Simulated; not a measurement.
## Structures of Ca$_{2}$Cu: which is lowest?

Plane-wave DFT with scalar-relativistic PAW potentials, cutoff 420 eV, Γ-centred meshes chosen by cell and gap, Gaussian smearing with energies taken to zero width. Every cell was relaxed (cell and atoms) in a run of its own, within the symmetry of its start. Functional: PBE.

Relaxed structures (starts from databases or built by putting these elements on another compound's sites):
A. P4_2/mnm, 6 atoms in the computed cell, a = 6.870 Å, c = 4.250 Å; sites (symmetry × multiplicity) Ca m.2m × 4, Cu m.mm × 2; start: built
B. P6/mmm, 3 atoms in the computed cell, a = 5.299 Å, c = 3.283 Å; sites (symmetry × multiplicity) Ca -6m2 × 2, Cu 6/mmm × 1; start: built

Question: Rank them by energy. Could pressure change the order?

Answer:
```tsv
structure	group	E − E(lowest) (meV/atom)	V (Å³/atom)	gap on mesh (eV)
A	P4_2/mnm	0.0	33.43	0.00
B	P6/mmm	395	26.61	0.00
```

A is lowest, 395 meV/atom under B. B is denser by 6.82 Å³/atom, so pressure favours it: ΔE/ΔV, with ΔE in eV and 1 eV/Å³ = 160.2 GPa, gives about 9 GPa for equal enthalpy if both cells were rigid, a rough figure since the two compress differently. Other structures may lie lower than all of these, and vibrations aren't counted.

Of two timed runs behind this (PBE cell relaxation; inputs of 3 to 6 atoms), the shorter needed 34 s of wall time and the longer 1.7 min, on one thread of AMD EPYC 7B13 (Zen 3) or Intel Xeon Platinum 8259CL (Skylake/Cascade Lake). The hosts were shared, so the times are rough. The program was a development build.
